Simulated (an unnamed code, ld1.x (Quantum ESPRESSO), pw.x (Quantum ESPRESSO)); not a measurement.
# Equation-of-state test of one TM potential (boron)

```json
{"Element": "boron", "Generator": "ld1.x (Quantum ESPRESSO) 7.5", "Type": "norm-conserving Troullier–Martins (Kleinman–Bylander form)", "Functional": "PBEsol", "Relativity": "scalar-relativistic", "Frozen core": "[He]", "Valence charge": "3", "Reference configuration": "2s2 2p1", "Partial waves": "2s (bound): rc 1.55 bohr; 2p (bound): rc 2.65 bohr; 3d channel at 0.25 Ry: rc 2.20 bohr", "Local potential": "the d channel", "Core correction": "none"}
```

Atomic tests: cutoffs needed: 18 Ry and 50 Ry (the cutoffs (Ry, on a coarse ladder) from which the occupation-weighted sum of valence levels, in a spherical-Bessel basis at the reference potential, stays within 10 and 1 mRy of its value at 400 Ry); ghost test: no extra level below or beside the all-electron valence levels (s, p, d, f tested) (spherical-Bessel basis up to 400 Ry, 20 bohr box); largest excitation error: +180 meV (all-electron minus pseudo) for 2s1 2p0, out of 7 test configurations.

Crystal test: sc B in pw.x 7.5, no spin, 17³ k-points, Fermi–Dirac smearing 0.01 Ry, cutoffs 60/240 Ry. The lattice is a test structure that the element need not adopt, and mesh and smearing are coarse.

pw.x input:

```
&control
  calculation='scf', prefix='x', pseudo_dir='./', outdir='./tmp', tstress=.true., disk_io='none'
/
&system
  ibrav=0, nat=1, ntyp=1, ecutwfc=60, ecutrho=240, nbnd=8,
  occupations='smearing', smearing='fd', degauss=0.01
/
&electrons
  conv_thr=1e-09, mixing_beta=0.4, electron_maxstep=70
/
ATOMIC_SPECIES
B 1.0 B.UPF
CELL_PARAMETERS angstrom
  1.88059661 0.00000000 0.00000000
  0.00000000 1.88059661 0.00000000
  0.00000000 0.00000000 1.88059661
ATOMIC_POSITIONS crystal
B 0.0000 0.0000 0.0000
K_POINTS automatic
17 17 17 0 0 0
```

```bash
pw.x < B.scf.in > B.scf.out
```

Question: How does the run end?

Answer: It converges; the pressure is -9.28 GPa against -0.97 GPa from all-electron LAPW. The largest radius (2.65 bohr) exceeds half the bond length (1.78 bohr), so the spheres overlap, which is one possible source of error among others. This is a poor potential for the solid. The log shows:

```
Message from routine setup:
     using ibrav=0 with symmetry is DISCOURAGED, use correct ibrav instead
     lattice parameter (alat)  =       3.5538  a.u.
     unit-cell volume          =      44.8832 (a.u.)^3
     number of electrons       =         3.00
     number of Kohn-Sham states=            8
     kinetic-energy cutoff     =      60.0000  Ry
     charge density cutoff     =     240.0000  Ry
     scf convergence threshold =      1.0E-09
     Exchange-correlation= PBESOL
     number of k points=   165  Fermi-Dirac smearing, width (Ry)=  0.0100
     iteration #  1     ecut=    60.00 Ry     beta= 0.40
     total energy              =      -5.58619632 Ry
     estimated scf accuracy    <       0.00297407 Ry
     iteration #  2     ecut=    60.00 Ry     beta= 0.40
     total energy              =      -5.58650922 Ry
     estimated scf accuracy    <       0.00101516 Ry
     iteration #  3     ecut=    60.00 Ry     beta= 0.40
     total energy              =      -5.58654620 Ry
     estimated scf accuracy    <       0.00000336 Ry
     iteration #  4     ecut=    60.00 Ry     beta= 0.40
     total energy              =      -5.58654693 Ry
     estimated scf accuracy    <       0.00000017 Ry
     iteration #  5     ecut=    60.00 Ry     beta= 0.40
     the Fermi energy is    10.3871 ev
!    total energy              =      -5.58654695 Ry
     estimated scf accuracy    <          9.7E-10 Ry
     smearing contrib. (-TS)   =      -0.00137549 Ry
     The total energy is F=E-TS. E is the sum of the following terms:
     one-electron contribution =       3.67584847 Ry
     hartree contribution      =       0.06667515 Ry
     xc contribution           =      -2.14226338 Ry
     ewald contribution        =      -7.18543170 Ry
     convergence has been achieved in   5 iterations
          total   stress  (Ry/bohr**3)                   (kbar)     P=      -92.82
     Message from routine punch:
     Nothing written, as per user request (disk_io='none')
```

Cost: one of the runs behind this needed 1.8 s of wall time on one thread of Intel Xeon Platinum 8488C. The machine was shared with other jobs.
